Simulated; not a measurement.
All numbers below come from an electronic-structure code, DFT PBE, scalar-relativistic, plane waves, PAW. All cells share a 420 eV cutoff and Γ-centred k meshes spaced about 0.3 Å⁻¹ or finer (0.25 for metals, 2π included). No spin polarisation.

A search over trial structures of InSb₂As₃ gave this relaxed cell.

```
In Sb As
1.0
    -2.05413    2.05413    8.73819
     2.05413   -2.05413    8.73819
     2.05413    2.05413   -8.73819
In Sb As
1 2 3
Cartesian
  0.0000 0.0000 0.0000
  0.0000 0.0000 11.6550
  0.0000 0.0000 5.8214
  0.0000 0.0000 2.9314
  0.0000 0.0000 14.5449
  0.0000 0.0000 8.7382
```

Wave vectors count in units of this cell's reciprocal vectors.

Q: Is it a true minimum?

A: No. The phonons at Γ go imaginary, to 154i cm⁻¹ at q = (0.00, 0.00, 0.00). (Phonon run: 10×10×10 k mesh, Gaussian smearing of 0.10 eV.) With atoms moved at random and symmetry off, it falls by 24 meV/atom into Cm (No. 8). Conventional cell: a = 18.558 Å, b = 4.044 Å, c = 4.203 Å, β = 98.7°. In is surrounded by 5 As at 2.79–3.00 Å and 1 As at 3.40 Å; Sb on its first site has 3 As at 2.72–2.73 Å, 2 As at 3.15 Å and 1 As at 3.50 Å; around Sb on its second site lie 3 As at 2.68–2.75 Å, 2 As at 3.12 Å and 1 As at 3.34 Å; As on its first site is surrounded by 2 Sb at 2.72 Å, 1 In at 2.79 Å, 2 Sb at 3.15 Å and 1 Sb at 3.34 Å; 2 more sites not described.

Space group Cm (No. 8). a = 18.558 Å, b = 4.044 Å, c = 4.203 Å, α = 90.00°, β = 98.73°, γ = 90.00°
```
atom  site  symmetry       x       y       z
  In    2a         m  0.5089  0.5000  0.0181
  Sb    2a         m  0.6761  0.0000  0.7059
  Sb    2a         m  0.8406  0.5000  0.3702
  As    2a         m  0.6609  0.5000  0.1239
  As    2a         m  0.8250  0.0000  0.7972
  As    2a         m  0.9867  0.5000  0.4846
```

Spin–orbit coupling, which can matter for Sb, is left out. Phonons of metals hang on the k mesh and the smearing.

Wall times, where recorded: PBE cell relaxation (2 runs, 6 atoms), 1.9 to 2.1 min each on 1 to 4 threads; PBE phonon run, 8.7 min on 3 threads. They ran on Intel Xeon Platinum 8488C (Sapphire Rapids). Launch command of the longest: `dft run input.yaml --threads 3 --pin off --max-ram 7680MiB --backend cpu --events-out ev --progress --plain --runs-dir out`. This isn't a like-for-like benchmark. The hosts were shared with other jobs. The program was a development build.
